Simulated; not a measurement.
# Settings compared: IrS

Run with:

```bash
dft run input.yaml --threads 1 --pin off --max-ram 2560MiB --backend cpu --events-out ev --progress --plain --runs-dir out
```

The input file (plane waves):

```yaml
crystal:
  lattice:
    - [-0.017147, 2.630158, 2.588332]
    - [2.58518, 0.001337, 2.569849]
    - [2.556944, 2.583438, 0.029572]
  atoms:
    - { symbol: Ir, position: [0.959166, 0.027751, 0.030811] }
    - { symbol: S, position: [0.519383, 0.429883, 0.544285] }
kpoints:
  mp_grid: { grid: [6, 6, 6], shift: [0.0, 0.0, 0.0] }
magnetization:
  spin_polarized: true
scf:
  occupations: { method: gaussian, width: 0.2311 }
hamiltonian:
  pseudopotentials: { kind: paw }
  xc: pbe
  hubbard:
    projectors: all-electron-ortho-atomic
    sites: [{ species: Ir, l: d, u: 1.59, j: 0.76 }]
    double_counting: amf
basis:
  ecutwfc: 420
output:
  forces: true
  stress: true
  eigenvalues: true
```

Origin of the cell: a cell with some sites substituted, so it need not be a known compound.

Output of this run (shortened):

```
Ir: projections on atomic orbitals take those of the free atom [Kr 4d10 4f14] 5s2 5p6 5d7 6s2, of charge +0.00 (hamiltonian.pseudopotentials.projection_atoms); the dataset's partial waves lea […]
S: projections on atomic orbitals take those of the free atom [Ne] 3s2 3p4, of charge +0.00 (hamiltonian.pseudopotentials.projection_atoms); the dataset's partial waves leave at most 1.6e-7 o […]
band count auto-derived: 17 (N_el = 23.0; filled up to band 12; 16 by the electrons, moments and atoms)
Pseudopotentials: kind: paw
Pseudopotential: Ir, paw, valence charge 17, recommended cutoff 420 eV (normal), Ir.paw
Pseudopotential: S, paw, valence charge 6, recommended cutoff 420 eV (normal), S.paw
Functional definition: PBE
  exchange = pbe_x(kappa = kappa, mu = beta*pi^2/3)
  correlation = pbe_c(beta = beta)
Crystal: 2 atoms, lattice volume = 34.473 Å³
Basis set: ecut = 420 eV, 667 PW (Γ), exchange–correlation on 50×50×50 points (8 copies of the dense FFT grid, shifted against one another)
Bands: 17, of which v1, the nominal top of the filled ones, is band 12 counted from 1 (11 counted from 0)
[… 7 lines left out …]
Initial density: superposition of atomic densities (chi_scale 0.1, normalization cell, long waves kept (reshape's long-wave potential 0.00 eV rms))
Functional: x = pbe(κ = 0.804, μ = 0.219515), c = pbe(β = 0.066725)
SCF iter   1: F=—  HF=-12836.896615 eV  Δρ=3.76e-2  dr2=2.41e0  dr2_m=0.00e0  M=0.000 μB ∫|m|=0.000 μB
SCF iter   2: F=—  HF=-12834.631830 eV  Δρ=6.30e-2  dr2=1.26e-1  dr2_m=1.13e0  M=2.383 μB ∫|m|=2.383 μB  defer=69
SCF iter   3: F=—  HF=-12836.157275 eV  Δρ=4.87e-2  dr2=5.22e-1  dr2_m=4.43e-1  M=0.784 μB ∫|m|=0.801 μB  defer=142
SCF iter   4: F=—  HF=-12836.252815 eV  Δρ=3.51e-2  dr2=1.90e-1  dr2_m=2.57e-1  M=0.695 μB ∫|m|=0.712 μB  defer=142
SCF iter   5: F=—  HF=-12836.449347 eV  Δρ=9.28e-3  dr2=8.94e-3  dr2_m=2.18e-2  M=0.354 μB ∫|m|=0.375 μB  defer=126
[… 2 lines left out …]
SCF iter   8: F=—  HF=-12836.480338 eV  Δρ=4.72e-4  dr2=2.22e-5  dr2_m=5.78e-5  M=0.023 μB ∫|m|=0.026 μB  defer=141
SCF iter   9: F=—  HF=-12836.480576 eV  Δρ=6.67e-5  dr2=3.93e-6  dr2_m=0.00e0  M=0.000 μB ∫|m|=0.000 μB  defer=48
SCF iter  10: F=—  HF=-12836.480576 eV  Δρ=2.59e-5  dr2=6.82e-7  dr2_m=0.00e0  M=0.000 μB ∫|m|=0.000 μB  defer=48
SCF iter  11: F=—  HF=-12836.480576 eV  Δρ=1.05e-5  dr2=1.47e-7  dr2_m=0.00e0  M=0.000 μB ∫|m|=0.000 μB  defer=48
SCF iter  12: F=-12836.480576 eV  HF=-12836.480576 eV  Δρ=1.46e-6  dr2=1.94e-9  dr2_m=0.00e0  M=0.000 μB ∫|m|=0.000 μB
SCF 1 converged in 12 iterations: F = -12836.480576 eV  dr2 = 1.94e-9
SCF converged after 12 iterations
Magnetization: 0.0000 μB (11.5000 up, 11.5000 down)
Absolute magnetization: 0.0000 μB (∫|ρ↑−ρ↓|)
Spin contamination: 0.0000 ħ² per cell (⟨S²⟩ above its minimum at these occupations)
Per-site moments (μB) at R_I (Å): [(0.0, 0.976755), (0.0, 0.976755)]
Free energy (F): -12836.480576 eV
Harris-Foulkes:  -12836.480576 eV  (|F-HF|=7.39e-10)
Internal energy: -12836.439791 eV  (E = F + TS)
E sigma→0 (E₀):  -12836.460183 eV
Entropy (-TS):   -0.040786 eV (-20.393 meV/atom)
Fermi energy:    14.412922 eV
--- Per-component energies (eV) ---
  E_band       = -217.589811
  E_kinetic    = 729.334583
  E_local      = -1779.526590  (includes V_loc(G=0)·N_el)
  E_nonlocal   = 102.882523
  E_hartree    = 676.309761
  E_xc         = -362.794123
  E_vxc        = -384.528239  (∫ρ·V_xc dr)
  E_hubbard    = -0.109427  (on-site DFT+U / exact-exchange correction)
  E_vhub       = -0.218850  (the Hubbard potential's part of the band-sum identity)
  E_paw        = -9824.527178  (= ΣΔE_a)
  E_vpaw       = -238.154265  (= ΣTr[D̂ρ^β])
  E_aug_tail   = 0.000067  (compensation charges beyond the density's cutoff)
  E_ewald      = -2378.009407
  E_smearing   = -0.040786  (= −TS)
[… 3 lines left out …]
  site 0 (l=d): U=1.5900  J=0.7600  Tr N=7.9880  E_int=35.846885  E_dc=35.956311  E_U=-0.109427
--- Forces (eV/Å), atoms counted from 1 ---
  atom   1  Ir     0.057557    -0.201688    -0.032016
  atom   2  S     -0.057565     0.201679     0.032014
  max |Σ_I F_I| component: 8.76e-6 eV/Å
--- Stress (GPa, compression-positive) ---
      -10.191438      -1.303666       0.772432
       -1.303667     -13.000016      -1.316889
        0.772432      -1.316889     -16.179190
  P = ⅓ Tr σ = -13.1235 GPa (-131.235 kbar)
Occupation matrices written to <dir>
```

The same input was run again with these changes:

1. `scf.eigensolver.kind` default → davidson; `basis.ecutrho_ratio` default → 8
2. `hamiltonian.xc` pbe → r2scan
3. `scf.occupations.width` 0.2311 → 0.2; `scf.occupations.method` gaussian → methfessel_paxton; `accuracy` default → high
4. `kpoints.mp_grid.shift` [0.0, 0.0, 0.0] → [0.5, 0.5, 0.5]

| run | end | SCF iterations | P (GPa) | max force component (eV/Å) | moment (μB) | ΔE(σ→0) (meV/atom) |
| --- | --- | --- | --- | --- | --- | --- |
| base | converged | 12 | -13.12 | 0.202 | 0.00 | 0 |
| 1 | converged | 12 | -13.12 | 0.202 | 0.00 | 0.00 |
| 2 | converged | 22 | -15.60 | 0.148 | 0.00 | – |
| 3 | converged | 15 | -13.39 | 0.173 | 0.00 | -1.19 |
| 4 | converged | 13 | -12.96 | 0.259 | 0.00 | 16.34 |

Energies are compared only where functional, datasets, charge and starting cell are the same.

Not properties of the system: run 3 (too coarse or loose: `scf.occupations.width` = 0.2).

Caveats of the base run: no moments, though an odd count or open d shells may carry them; no spin-orbit coupling, though heavy elements are present; spin is on but no moment was typed; the k mesh is coarse if the cell is a metal; wide smearing.

Run 2: the cutoff lies below the datasets' advice.

The base run took 9.2 s on 1 thread of Intel(R) Xeon(R) 6975P-C (Granite Rapids), on a shared host, peak memory 0.48 GiB, from the program's own first density.
